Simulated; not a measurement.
Here are 4 structures of CdCP2, each relaxed with r2SCAN (a PAW code). All cells are spin-unpolarised, without nuclear motion, and some may be hypothetical.

- P3m1 ordering on wurtzite (4 atoms, coordination lost): the symmetry is P3m1 (No. 156, trigonal); a = 2.878 Å, c = 8.924 Å in the conventional setting, 16.00 Å³ an atom. Around Cd lie 6 Cd at 2.88 Å and 1 P at 2.96 Å; around C lie 4 P at 1.86 Å; around P lie 3 C at 1.86 Å and 1 Cd at 2.96 Å; around P lie 1 C at 1.86 Å.
- R3m ordering on zincblende (4 atoms, coordination lost): space group R3m (No. 160), trigonal; conventional cell a = 2.877 Å, c = 26.747 Å, 15.98 Å³ an atom. Around Cd lie 6 Cd at 2.88 Å and 1 P at 3.00 Å; around C lie 4 P at 1.86 Å; around P lie 1 C at 1.86 Å; around P lie 3 C at 1.86 Å and 1 Cd at 3.00 Å.
- P-4m2 ordering on zincblende (4 atoms): the symmetry is P-4m2 (No. 115, tetragonal); a = 3.305 Å, c = 5.972 Å in the conventional setting, 16.31 Å³ an atom. Around Cd lie 4 P at 2.56 Å and 4 Cd at 3.30 Å; around P lie 2 C at 1.95 Å and 2 Cd at 2.56 Å; around C lie 4 P at 1.95 Å.
- I-42d ordering on zincblende (8 atoms): the symmetry is I-42d (No. 122, tetragonal); conventional cell a = 5.496 Å, c = 8.409 Å, 15.87 Å³ an atom. Cd has 4 P at 2.57 Å; P has 2 C at 1.93 Å and 2 Cd at 2.57 Å; C has 4 P at 1.93 Å.

**Question.** Order them by r2SCAN energy an atom, lowest first.
A. I-42d ordering on zincblende (8 atoms)
B. R3m ordering on zincblende (4 atoms, coordination lost)
C. P3m1 ordering on wurtzite (4 atoms, coordination lost)
D. P-4m2 ordering on zincblende (4 atoms)

**Answer.** B (0 meV/atom), C (11 meV/atom), A (80 meV/atom), D (357 meV/atom).

**Question.** Does the order change among the functionals that relaxed these cells?

**Answer.** It can't be told. With PBE the lowest cells aren't resolved. PBE: P3m1 ordering on wurtzite (4 atoms, coordination lost) 0, R3m ordering on zincblende (4 atoms, coordination lost) 2, P-4m2 ordering on zincblende (4 atoms) 322, I-42d ordering on zincblende (8 atoms) 105 meV an atom.

**Question.** What gaps does r2SCAN give on these cells?

**Answer.** P3m1 ordering on wurtzite (4 atoms, coordination lost): none (overlap 3.14); R3m ordering on zincblende (4 atoms, coordination lost): none (overlap 3.18); P-4m2 ordering on zincblende (4 atoms): none (overlap 0.50); I-42d ordering on zincblende (8 atoms): 0.31 i ((0.339, -0.341, 0.341) → Γ) (eV; d direct, i indirect).

**Question.** What gaps does PBE give on these cells?

**Answer.** P3m1 ordering on wurtzite (4 atoms, coordination lost): none (overlap 2.86); R3m ordering on zincblende (4 atoms, coordination lost): none (overlap 2.92); P-4m2 ordering on zincblende (4 atoms): none (overlap 0.58); I-42d ordering on zincblende (8 atoms): 0.10 i (S₀–Γ (0.07) → Γ) (eV; d direct, i indirect).

Spin-orbit coupling is left out.

Overlapping bands make a metal at that level, for which these meshes are coarse; small forces, stresses and energy differences are uncertain.

Where an edge lies off the special points, it is a point of the mesh or the k point where a search put PBE's edge or least direct gap, reused for the other functionals, whose own edges may lie a little apart.

Coordinates of k points refer to the reciprocal vectors of the primitive cell of the runs.

Wall-clock times with 4 to 8 atoms in the input: PBE band structure (4 runs), 2.7 to 16 s each; r2SCAN single point (4 runs), 4.3 to 30 s each; r2SCAN relaxation (4 runs), 33 s to 2 min each; PBE relaxation (4 runs), 18 s to 4.3 min each. They ran on 2 threads of various AMD EPYC, Arm Neoverse and Intel Xeon processors. Launch command of the longest: `dft run input.yaml --threads 2 --pin off --max-ram 2211MiB --backend cpu --events-out ev --progress --plain --runs-dir out`. Each time covers all that its run computed. The hosts were shared, so the times are rough. The program was a development build.
